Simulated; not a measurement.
## Cost of a DFT run on K2BaCuN6O12

```yaml
crystal:
  lattice:
    - [0.0, 5.364, 5.6095]
    - [5.3425, 0.0, 5.6095]
    - [5.3425, 5.364, 0.0]
  atoms:
    - { symbol: K, position: [0.75, 0.75, 0.75] }
    - { symbol: K, position: [0.25, 0.25, 0.25] }
    - { symbol: Ba, position: [0.5, 0.5, 0.5] }
    - { symbol: Cu, position: [0.0, 0.0, 0.0], spin: 1.0 }
    - { symbol: "N", position: [0.1914628305, 0.8085371695, 0.8085371695] }
    - { symbol: "N", position: [0.8085371695, 0.1914628305, 0.1914628305] }
    - { symbol: "N", position: [0.2071000519, 0.2071000519, 0.7928999481] }
    - { symbol: "N", position: [0.7928999481, 0.7928999481, 0.2071000519] }
    - { symbol: "N", position: [0.1911978098, 0.8088021902, 0.1911978098] }
    - { symbol: "N", position: [0.8088021902, 0.1911978098, 0.8088021902] }
    - { symbol: O, position: [0.3473332391, 0.8445515702, 0.6526667609] }
    - { symbol: O, position: [0.1554484298, 0.6526667609, 0.8445515702] }
    - { symbol: O, position: [0.8445515702, 0.3473332391, 0.1554484298] }
    - { symbol: O, position: [0.6526667609, 0.1554484298, 0.3473332391] }
    - { symbol: O, position: [0.3664857805, 0.1661314703, 0.8338685297] }
    - { symbol: O, position: [0.6335142195, 0.8338685297, 0.1661314703] }
    - { symbol: O, position: [0.1661314703, 0.3664857805, 0.6335142195] }
    - { symbol: O, position: [0.8338685297, 0.6335142195, 0.3664857805] }
    - { symbol: O, position: [0.3517108462, 0.6482891538, 0.1502534574] }
    - { symbol: O, position: [0.8497465426, 0.1502534574, 0.6482891538] }
    - { symbol: O, position: [0.6482891538, 0.3517108462, 0.8497465426] }
    - { symbol: O, position: [0.1502534574, 0.8497465426, 0.3517108462] }
magnetization:
  spin_polarized: true
kpoints:
  mp_grid: { grid: [4, 4, 4] }
scf:
  occupations: { method: fermi_dirac, width: 0.02 }
hamiltonian:
  xc: pbe
  pseudopotentials: { kind: paw }
  hubbard: [{ species: Cu, l: d, u_eff: 4.0 }]
output:
  forces: true
  stress: true
  populations: true
  efg:
    quadrupole_moments_barn: { K: 0.0603, Ba: 0.236, Cu: -0.22, "N": 0.02044, O: -0.02558 }
    contact_densities: true
  write_density: true
  write_potential: true
  elf: true
  volumetric_format: npy
```

```sh
dft run input.yaml --threads 4 --pin off --max-ram 8192MiB --backend cpu --events-out ev --progress --plain --runs-dir out
```

It runs on 4 threads of Arm Neoverse V1 (aarch64; 8 cores open to the job, memory cap 8.0 GiB, no GPU), a shared host with a load of 0.3 a core.

**Question.** How much time and memory should be set aside?

**Answer.** About 63 s of wall time (4 min of CPU time) and 1.7 GiB. The run holds 149 valence electrons in 97 bands, about 6255 plane waves a k-point and 18 irreducible k-points, and took 22 SCF iterations. Times on a shared host vary by tens of per cent.
